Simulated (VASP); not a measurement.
# NaF in VASP: relaxation of the atoms with PBE

Aim: the relaxation of the atoms of NaF with PBE.

Everything below comes from runs of VASP 6.6.1. Logs are shortened: lines on timing, memory, paths and dates and some standing lists are left out, and cuts for length are marked.

### Step 1. The structure

The cell holds a slab with vacuum, 12 atoms: a = 3.319 Å, b = 3.319 Å, c = 25.735 Å, α = 90.00°, β = 90.00°, γ = 90.00°.

The cell was built by a generator and needn't be a form met in nature.

### Step 2. Relaxation of the atoms, PBE

File INCAR:

```
SYSTEM = NaF
PREC = Accurate
ENCUT = 520
EDIFF = 1E-6
ISMEAR = 0
SIGMA = 0.03
LREAL = .False.
LASPH = .True.
NELM = 120
ALGO = Normal
ISIF = 2
LWAVE = .False.
LCHARG = .False.
LDIPOL = .True.
IDIPOL = 3
DIPOL = 0.5 0.5 0.500
GGA = PE
IBRION = 2
NSW = 90
EDIFFG = -0.01
KPAR = 8
```

File KPOINTS:

```
regular mesh
0
Gamma
  8 8 1
  0 0 0
```

File POSCAR:

```
NaF
1.0
    3.3190602400      0.0000000000      0.0000000000
    0.0000000000      3.3190602400      0.0000000000
    0.0000000000      0.0000000000     25.7346500000
Na F
6 6
Direct
    0.0000000000      0.0000000000      0.2720068100
    0.5000000000      0.5000000000      0.3632040800
    0.0000000000      0.0000000000      0.4544013600
    0.5000000000      0.5000000000      0.5455986400
    0.0000000000      0.0000000000      0.6367959200
    0.5000000000      0.5000000000      0.7279931900
    0.5000000000      0.5000000000      0.2720068100
    0.0000000000      0.0000000000      0.3632040800
    0.5000000000      0.5000000000      0.4544013600
    0.0000000000      0.0000000000      0.5455986400
    0.5000000000      0.5000000000      0.6367959200
    1.0000000000      1.0000000000      0.7279931900
```

Potentials or basis: VASP PAW PBE potentials, release 64 (Na_pv, F).

Started as:

```bash
$ cat potpaw_PBE.64/Na_pv/POTCAR potpaw_PBE.64/F/POTCAR > POTCAR
$ mpirun -np 8 vasp_std > vasp.out
```

OUTCAR:

```text
SYSTEM = NaF
   PREC = Accurate
   ENCUT = 520
   EDIFF = 1E-6
   ISMEAR = 0
   LREAL = .False.
   LASPH = .True.
   NELM = 120
   ISIF = 2
   GGA = PE
   IBRION = 2
   NSW = 90
   EDIFFG = -0.01

 ion  position               nearest neighbor table
   1  0.000  0.000  0.272-   8 2.35   7 2.35   7 2.35   7 2.35   7 2.35
   2  0.500  0.500  0.363-   7 2.35   8 2.35   8 2.35   8 2.35   8 2.35   9 2.35
   3  0.000  0.000  0.454-   9 2.35   9 2.35   9 2.35   9 2.35   8 2.35  10 2.35
   4  0.500  0.500  0.546-  10 2.35  10 2.35  10 2.35  10 2.35  11 2.35   9 2.35
   5  0.000  0.000  0.637-  12 2.35  11 2.35  11 2.35  11 2.35  11 2.35  10 2.35
   6  0.500  0.500  0.728-  11 2.35  12 2.35  12 2.35  12 2.35  12 2.35
   7  0.500  0.500  0.272-   2 2.35   1 2.35   1 2.35   1 2.35   1 2.35
   8  0.000  0.000  0.363-   1 2.35   2 2.35   2 2.35   2 2.35   2 2.35   3 2.35
   9  0.500  0.500  0.454-   3 2.35   3 2.35   3 2.35   3 2.35   2 2.35   4 2.35
  10  0.000  0.000  0.546-   4 2.35   4 2.35   4 2.35   4 2.35   5 2.35   3 2.35
  11  0.500  0.500  0.637-   6 2.35   5 2.35   5 2.35   5 2.35   5 2.35   4 2.35
  12  0.000  0.000  0.728-   5 2.35   6 2.35   6 2.35   6 2.35   6 2.35

  LATTYP: Found a simple tetragonal cell.
 ALAT       =     3.3190602400
 C/A-ratio  =     7.7535953370

  Lattice vectors:

 A1 = (   3.3190602400,   0.0000000000,   0.0000000000)
 A2 = (   0.0000000000,   3.3190602400,   0.0000000000)
 A3 = (   0.0000000000,   0.0000000000,  25.7346500000)

Analysis of symmetry for initial positions (statically):
=====================================================================
 Subroutine PRICEL returns:
 Original cell was already a primitive cell.

 Routine SETGRP: Setting up the symmetry group for a
 simple tetragonal supercell.

 Subroutine GETGRP returns: Found 16 space group operations
 (whereof  8 operations were pure point group operations)
 out of a pool of 16 trial point group operations.

The static configuration has the point symmetry C_4v.
 The point group associated with its full space group is D_4h.

Analysis of symmetry for dynamics (positions and initial velocities):
=====================================================================
 Subroutine PRICEL returns:
 Original cell was already a primitive cell.

 Routine SETGRP: Setting up the symmetry group for a
 simple tetragonal supercell.

 Subroutine GETGRP returns: Found 16 space group operations
 (whereof  8 operations were pure point group operations)
 out of a pool of 16 trial point group operations.

The dynamic configuration has the point symmetry C_4v.
 The point group associated with its full space group is D_4h.

 Subroutine INISYM returns: Found 16 space group operations
 (whereof  8 operations are pure point group operations),
 and found     1 'primitive' translations

----------------------------------------------------------------------------------------

                                     Primitive cell

  volume of cell :     283.4970

  direct lattice vectors                    reciprocal lattice vectors
     3.319060240  0.000000000  0.000000000     0.301290103  0.000000000  0.000000000
     0.000000000  3.319060240  0.000000000     0.000000000  0.301290103  0.000000000
     0.000000000  0.000000000 25.734650000     0.000000000  0.000000000  0.038858115

  length of vectors
     3.319060240  3.319060240 25.734650000     0.301290103  0.301290103  0.038858115

  position of ions in fractional coordinates (direct lattice)
     0.000000000  0.000000000  0.272006810
     0.500000000  0.500000000  0.363204080
     0.000000000  0.000000000  0.454401360
     0.500000000  0.500000000  0.545598640
     0.000000000  0.000000000  0.636795920
     0.500000000  0.500000000  0.727993190
     0.500000000  0.500000000  0.272006810
     0.000000000  0.000000000  0.363204080
     0.500000000  0.500000000  0.454401360
     0.000000000  0.000000000  0.545598640
     0.500000000  0.500000000  0.636795920
     0.000000000  0.000000000  0.727993190

  ion indices of the primitive-cell ions
   primitive index   ion index
                 1           1
                 2           2
                 3           3
                 4           4
                 5           5
                 6           6
                 7           7
                 8           8
                 9           9
                10          10
                11          11
                12          12

----------------------------------------------------------------------------------------

 KPOINTS: regular mesh

Automatic generation of k-mesh.
 Grid dimensions read from file:
 generate k-points for:    8    8    1

 Generating k-lattice:

  Cartesian coordinates                     Fractional coordinates (reciprocal lattice)
     0.037661263  0.000000000  0.000000000     0.125000000  0.000000000  0.000000000
     0.000000000  0.037661263  0.000000000     0.000000000  0.125000000  0.000000000
     0.000000000  0.000000000  0.038858115     0.000000000  0.000000000  1.000000000

  Length of vectors
     0.037661263  0.037661263  0.038858115

  Shift w.r.t. Gamma in fractional coordinates (k-lattice)
     0.000000000  0.000000000  0.000000000

 Subroutine IBZKPT returns following result:
 ===========================================

 Found     15 irreducible k-points:

 Following reciprocal coordinates:
            Coordinates               Weight
  0.000000  0.000000  0.000000      1.000000
  0.125000  0.000000  0.000000      4.000000
  0.250000  0.000000  0.000000      4.000000
  0.375000  0.000000  0.000000      4.000000
  0.500000  0.000000  0.000000      2.000000
  0.125000  0.125000  0.000000      4.000000
  0.250000  0.125000  0.000000      8.000000
  0.375000  0.125000  0.000000      8.000000
  0.500000  0.125000  0.000000      4.000000
  0.250000  0.250000  0.000000      4.000000
  0.375000  0.250000  0.000000      8.000000
  0.500000  0.250000  0.000000      4.000000
  0.375000  0.375000  0.000000      4.000000
  0.500000  0.375000  0.000000      4.000000
  0.500000  0.500000  0.000000      1.000000
   k-points           NKPTS =     15   k-points in BZ     NKDIM =     15   number of bands    NBANDS=     50
   number of dos      NEDOS =    301   number of ions     NIONS =     12
   total plane-waves  NPLWV = 150528
   dimension x,y,z NGX =    28 NGY =   28 NGZ =  192
   dimension x,y,z NGXF=    56 NGYF=   56 NGZF=  384
   ions per type =               6   6
   NGX,Y,Z   is equivalent  to a cutoff of  14.02, 14.02, 12.40 a.u.
   NGXF,Y,Z  is equivalent  to a cutoff of  28.05, 28.05, 24.81 a.u.
 SYSTEM =  NaF
   PREC   = accura    normal or accurate (medium, high low for compatibility)
   ISTART =      0    job   : 0-new  1-cont  2-samecut
   ICHARG =      2    charge: 1-file 2-atom 10-const
   ISPIN  =      1    spin polarized calculation?
   LNONCOLLINEAR =      F non collinear calculations
   LSORBIT =      F    spin-orbit coupling
   LASPH  =      T    aspherical Exc in radial PAW
   ENCUT  =  520.0 eV  38.22 Ry    6.18 a.u.   6.17  6.17 47.85*2*pi/ulx,y,z
   NELM   =    120;   NELMIN=  2; NELMDL= -5     # of ELM steps
   EDIFF  = 0.1E-05   stopping-criterion for ELM
   LREAL  =      F    real-space projection
   EDIFFG = -.1E-01   stopping-criterion for IOM
   NSW    =     90    number of steps for IOM
   IBRION =      2    ionic relax: 0-MD 1-quasi-New 2-CG
   NFREE  =      1    steps in history (QN), initial steepest desc. (CG)
   ISIF   =      2    stress and relaxation
   ISYM   =      2    0-nonsym 1-usesym 2-fastsym
   POTIM  = 0.5000    time-step for ionic-motion
   TEBEG  =    0.0;   TEEND  =   0.0 temperature during run
   PSTRESS=    0.0 pullay stress
   NELECT =      84.0000    total number of electrons
   NUPDOWN=      -1.0000    fix difference up-down
   EMIN   =  10.00;   EMAX   =-10.00  energy-range for DOS
   EFERMI =   0.00;   METHOD = LEGACY
   ISMEAR =     0;   SIGMA  =   0.03  broadening in eV -4-tet -1-fermi 0-gaus
   EFERMI_NEDOS =   21; number of points for ismear=-14 and -15
   IALGO  =     38    algorithm
   IMIX   =      4    mixing-type and parameters
     AMIX     =   0.40;   BMIX     =  1.00
     AMIX_MAG =   1.60;   BMIX_MAG =  1.00
  volume/ion in A,a.u.               =      23.62       159.43
  Fermi-wavevector in a.u.,A,eV,Ry     =   1.091403  2.062452 16.206718  1.191160
  Thomas-Fermi vector in A             =   2.227647
   LORBIT       =      0    0 simple, 1 ext, 2 COOP (PROOUT), +10 PAW based schemes
   GGA     = PE    functional components
   LHFCALC =     F    Hartree Fock is set to
   AEXX    =    0.0000 exact exchange contribution
   IVDW    =     0    specifies the selected vdW correction
   LEPSILON=     F    determine dielectric tensor
   LRPA    =     F    only Hartree local field effects (RPA)
 conjugate gradient relaxation of ions
 non-spin polarized calculation
 Gauss-broadening in eV      SIGMA  =   0.03
  energy-cutoff  :      520.00
  volume of cell :      283.50
 maximum number of plane-waves:      7704
 NGX is ok and might be reduce to    28
   NGX = 13   NGY = 13   NGZ = 95

--------------------------------------- Ionic step        1  -------------------------------------------

 number of electron      84.0000078 magnetization

 Free energy of the ion-electron system (eV)
  ---------------------------------------------------
  ext. energy  EPLUGINS =         0.00000000
  ---------------------------------------------------
  free energy    TOTEN  =       -51.04060081 eV

  energy without entropy =      -51.04060081  energy(sigma->0) =      -51.04060081

------------------------ aborting loop because EDIFF is reached ----------------------------------------

  FORCE on cell =-STRESS in cart. coord.  units (eV):
  Direction    XX          YY          ZZ          XY          YZ          ZX
  --------------------------------------------------------------------------------------
  -------------------------------------------------------------------------------------
  Total       -1.0866657     -1.0866657     -0.0504786      0.0000000      0.0000000      0.0000000
  in kB       -6.1412675     -6.1412675     -0.2852785      0.0000000      0.0000000      0.0000000
  external PRESSURE =      -4.1892712 kB  Pullay stress =       0.0000000 kB
[... 125 lines left out ...]
--------------------------------------- Ionic step        4  -------------------------------------------

 number of electron      84.0000068 magnetization

 dipolmoment           0.000000      0.000000      0.000000 electrons x Angstroem

------------------------ aborting loop because EDIFF is reached ----------------------------------------

  FORCE on cell =-STRESS in cart. coord.  units (eV):
  Direction    XX          YY          ZZ          XY          YZ          ZX
  --------------------------------------------------------------------------------------
  -------------------------------------------------------------------------------------
  Total       -1.0804737     -1.0804737     -0.0554863      0.0000000      0.0000000     -0.0000000
  in kB       -6.1062736     -6.1062736     -0.3135796      0.0000000      0.0000000     -0.0000000
  external PRESSURE =      -4.1753756 kB  Pullay stress =       0.0000000 kB
[... 33 lines left out ...]
--------------------------------------- Ionic step        5  -------------------------------------------

 number of electron      84.0000067 magnetization

 dipolmoment           0.000000      0.000000     -0.000000 electrons x Angstroem

 Free energy of the ion-electron system (eV)
  ---------------------------------------------------
  ext. energy  EPLUGINS =         0.00000000
  ---------------------------------------------------
  free energy    TOTEN  =       -51.04272916 eV

  energy without entropy =      -51.04272916  energy(sigma->0) =      -51.04272916

 E-fermi :  -4.0661     XC(G=0):  -5.2927

 val. band max:       -4.2740716986   @ k =   0.0000   0.0000   0.0000
 cond. band min:       1.3953643135   @ k =   0.0000   0.0000   0.0000
 fundamental gap:      5.6694360121
 Fermi energy:        -4.0661137916

 k-point     1 :       0.0000    0.0000    0.0000
  band No.  band energies     occupation
      1     -23.9073      2.00000
      2     -23.9072      2.00000
      3     -23.7375      2.00000
      4     -23.7252      2.00000
      5     -23.6925      2.00000
      6     -23.6925      2.00000
[... 784 lines left out ...]
     49       8.5182      0.00000
     50       8.5298      0.00000

------------------------ aborting loop because EDIFF is reached ----------------------------------------

 vacuum level on the upper side and lower side of the slab       (xc-potential included)        -0.009        -0.009

  FORCE on cell =-STRESS in cart. coord.  units (eV):
  Direction    XX          YY          ZZ          XY          YZ          ZX
  --------------------------------------------------------------------------------------
  -------------------------------------------------------------------------------------
  Total       -1.0833750     -1.0833750     -0.0625795      0.0000000      0.0000000      0.0000000
  in kB       -6.1226703     -6.1226703     -0.3536667      0.0000000      0.0000000      0.0000000
  external PRESSURE =      -4.1996691 kB  Pullay stress =       0.0000000 kB
[... 27 lines left out ...]
  FREE ENERGIE OF THE ION-ELECTRON SYSTEM (eV)
  ---------------------------------------------------
  free  energy   TOTEN  =       -51.0427291590 eV

  energy  without entropy=      -51.0427291590  energy(sigma->0) =      -51.04272916

 reached required accuracy - stopping structural energy minimisation

 vacuum level on the upper side and lower side of the slab         2.510         2.510
```

Wall time 2.3 min (8 MPI ranks of Intel Xeon 6975P-C (Granite Rapids), shared host); peak memory 0.54 GiB.

What came out:

| Item | Value |
| --- | --- |
| Free energy | -51.0427 eV |
| Energy gained by relaxing | 0.2 meV/atom |
| Ionic steps | 5 |
| Largest force after relaxing | 0.006 eV/Å |
| Band gap on the k mesh | 5.67 eV, direct |

Forces on the atoms (eV/Å):
```
Na   0.000  0.000 -0.006
Na   0.000  0.000 -0.003
Na   0.000  0.000  0.003
Na   0.000  0.000 -0.003
Na   0.000  0.000  0.003
Na   0.000  0.000  0.006
F    0.000  0.000 -0.004
F    0.000  0.000 -0.004
F    0.000  0.000 -0.006
F    0.000  0.000  0.006
F    0.000  0.000  0.004
F    0.000  0.000  0.004
```

Step by step:
| step | energy change (eV) | largest force (eV/Å) | pressure (GPa) |
| --- | --- | --- | --- |
| 1 | 0.0000 | 0.0870 | -0.42 |
| 2 | -0.0011 | 0.0584 | -0.42 |
| 3 | -0.0020 | 0.0255 | -0.42 |
| 4 | -0.0021 | 0.0123 | -0.42 |
| 5 | -0.0021 | 0.0061 | -0.42 |

Final structure:
```xyz
12
Lattice="3.3191 0.0000 0.0000 0.0000 3.3191 0.0000 0.0000 0.0000 25.7346" Properties=species:S:1:pos:R:3 pbc="T T T"
Na    0.0000    0.0000    7.0114
Na    1.6595    1.6595    9.3430
Na    0.0000    0.0000   11.6936
Na    1.6595    1.6595   14.0410
Na    0.0000    0.0000   16.3917
Na    1.6595    1.6595   18.7232
F     1.6595    1.6595    6.9865
F     0.0000    0.0000    9.3470
F     1.6595    1.6595   11.6939
F     0.0000    0.0000   14.0408
F     1.6595    1.6595   16.3877
F     0.0000    0.0000   18.7481
```

A hybrid or GW would open this gap; PBE tends to underestimate it.
